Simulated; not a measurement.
## ¹⁸¹Ta nuclear quadrupole resonance in Ta5Si3

Cell: a structure deposited in the COD whose atoms were relaxed with PBE, the cell held.

Space group I4/mcm (No. 140); a = 6.5170, c = 11.8730 Å.

```
site  Wyckoff  site symmetry       x       y       z
 Ta1      16l            ..m  0.1646  0.6646  0.1503
 Ta9       4c          4/m..  0.0000  0.0000  0.0000
Si11       4a            422  0.0000  0.0000  0.2500
Si13       8h           m.2m  0.8699  0.3699  0.5000
```

One atom of each set is listed; the run and its k-mesh use a cell of 16 atoms with edges of 7.52, 7.52, 7.52 Å.

Method: Kohn–Sham DFT, LDA, plane waves and PAW, scalar-relativistic, 420 eV cutoff, Γ-centred 8×8×8 k-points, Fermi–Dirac smearing 0.05 eV.

¹⁸¹Ta: I = 7/2, Q = 3170 mb (year-2017 value). Static lattice, zero field.

Question: At which frequencies do the ¹⁸¹Ta NQR lines lie?

Answer: For I = 7/2 and η = 0 the lines are |C_Q|/14 times 1, 2 and 3; η shifts the lowest up most. At large η the states mix, and weaker lines appear at sums of the main ones; lines under 5 % of the strongest are left out.

```
site  atoms  V_zz (10²¹ V/m²)  C_Q (MHz)     η     line frequencies (MHz)
 Ta1      8             -9.57       -733  0.75  95.2, 113.4, 147.8, 208.6
 Ta9      2             13.03        998  0.00         71.3, 142.6, 214.0
```

An axis of threefold or higher order runs through Ta9, so V_zz lies along it and η is zero.

At this cell the LDA pressure is -6 GPa, so with LDA the cell would shrink if it were relaxed. With no gap above 0.1 eV, as in a metal, the gradients converge slowly in k; expect changes of a tenth or more on a denser mesh. Without spin–orbit coupling the gradients at and beside Ta can be off by some per cent, at some sites by more.

Timing: the run behind this (16 atoms in its input) took 26 s on 4 threads of Intel Xeon Platinum 8488C (Sapphire Rapids), with a peak memory of 1.5 GiB. Command: `dft run input.yaml --threads 4 --pin off --max-ram 8192MiB --backend cpu --events-out ev --progress --plain --runs-dir out`. The host was shared, so the time is rough. The program was a development build.
